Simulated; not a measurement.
Level of theory: DFT PBE, scalar-relativistic, plane waves, PAW. Settings: cutoff 420 eV, Γ-centred meshes spaced at most about 0.3 Å⁻¹, and about 0.25 Å⁻¹ or finer for metals (2π included), Gaussian smearing. No spin polarisation.

Energies over the elements count from the elements' standard structures at the same level, with no fitted energy shifts.

All energies are static (0 K, no zero-point motion). Larger cells and other orderings weren't all tried, so the list isn't exhaustive. Weakly bound directions are ill-defined at this level, which has no dispersion term. The reference forms of S and Se are held partly by dispersion forces, which this level lacks.

A search for Zr₂SeS₂ gave 6 distinct relaxed structures. Coordination counts S or Se atoms around Zr (for each partner element, those within 1.25 times its shortest distance or 1.15 times the sum of covalent radii, where it is the nearest in units of that sum or under 1.3; a plus sign parts groups by distance over the sum of covalent radii). Cells relaxed within their symmetry can be saddle points.

**Question.** What is the best candidate for Zr₂SeS₂?

**Answer.** The one with space group P-6m2 (No. 187), reached from: random cell. It has a = 3.593 Å, c = 10.437 Å, 23.3 Å³/atom, no gap on the mesh. Zr is surrounded by 3 S at 2.53 Å and 3 Se at 2.83 Å; around Se lie 6 Zr at 2.83 Å, 2 S at 3.37 Å and 6 Se at 3.59 Å; S has 3 Zr at 2.53 Å and 1 Se at 3.37 Å. Its energy over the elements is −1.40 eV/atom. Whether it is stable depends on the other phases of the system, which aren't compared here. An observed structure of this formula, if there is one, may be missing.

```cif
data_structure
_symmetry_space_group_name_H-M 'P-6m2'
_symmetry_Int_Tables_number 187
_cell_length_a 3.5931
_cell_length_b 3.5931
_cell_length_c 10.4374
_cell_angle_alpha 90.000
_cell_angle_beta 90.000
_cell_angle_gamma 120.000
_cell_volume 116.70
loop_
_atom_site_label
_atom_site_type_symbol
_atom_site_symmetry_multiplicity
_atom_site_Wyckoff_symbol
_atom_site_fract_x
_atom_site_fract_y
_atom_site_fract_z
_atom_site_occupancy
Zr1 Zr 2 i 0.66667 0.33333 0.18385 1
Se1 Se 1 a 0.00000 0.00000 0.00000 1
S1 S 2 g 0.00000 0.00000 0.32324 1
```

**Question.** How much higher is the I4/mmm structure with 21.2 Å³/atom and coordination Zr 4+4 (reached from: SrFe2As2 type (I4/mmm))?

**Answer.** 199 meV/atom. It has no gap on its mesh.

**Question.** How much higher is the P4/mmm structure with 23.7 Å³/atom and coordination Zr 2+8 (reached from: random cell)?

**Answer.** 1.59 eV/atom. It has no gap on its mesh.
